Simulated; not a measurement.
## EuAs, one cell by several methods

```
CELL_PARAMETERS angstrom
0.00000 3.35906 3.35906
3.35906 0.00000 3.35906
3.35906 3.35906 0.00000
ATOMIC_POSITIONS crystal
Eu 0.00000 0.00000 0.00000
As 0.25000 0.25000 0.25000
```

Atoms are numbered in the order listed.

The structure comes from a relaxation in the same program, started in the zincblende type, and has space group F-43m. Whether it is a known phase or the ground state wasn't checked.

Where the f shell is localised, expect the real compound to differ from this run without U.

Other magnetic orders may lie lower; this is the state that the run reached.

Spin–orbit coupling is left out, though it moves levels of the heavy atoms by tenths of an eV or more.

Levels of theory: DFT, PBE, PAW with the program's default frozen-core files, scalar-relativistic; DFT, PBE, all-electron PAW with datasets made for the crystal, scalar-relativistic; DFT, PBE, all-electron LAPW, scalar-relativistic.

For PAW: a Γ-centred 9×9×9 k mesh, Fermi–Dirac smearing of 0.05 eV, cutoff 420 eV, spin-polarised from start moments Eu1 7 μB. The crystal-made all-electron datasets (AE datasets) take a cutoff of 280 eV at this cell. LAPW targets a basis error of 1 meV/atom. The runs share mesh, smearing and spin set-up. Plane-wave (PAW) pressures include the program's estimate of the Pulay term.

Stress and pressure are positive in compression.

Levels count from the Fermi level.

```tsv
quantity	PAW	AE datasets	LAPW
pressure (GPa)	0.00	0.06	0.06
moment of the cell (μB)	6.015	6.015	6.015
highest filled spin-up level at Γ (eV)	-0.174	-0.175	-0.175
lowest empty spin-up level at Γ (eV)	2.282	2.284	2.284
highest filled spin-up level at W (eV)	-0.070	-0.072	-0.072
lowest empty spin-up level at W (eV)	0.310	0.311	0.311
```

PAW's pressure differs from the LAPW value by -0.06 GPa.

Time and hardware: 3 timed runs behind this (inputs of 2 atoms) took 45 s to 1.7 min of wall time each, on one thread (processor not recorded). The program was a development build.
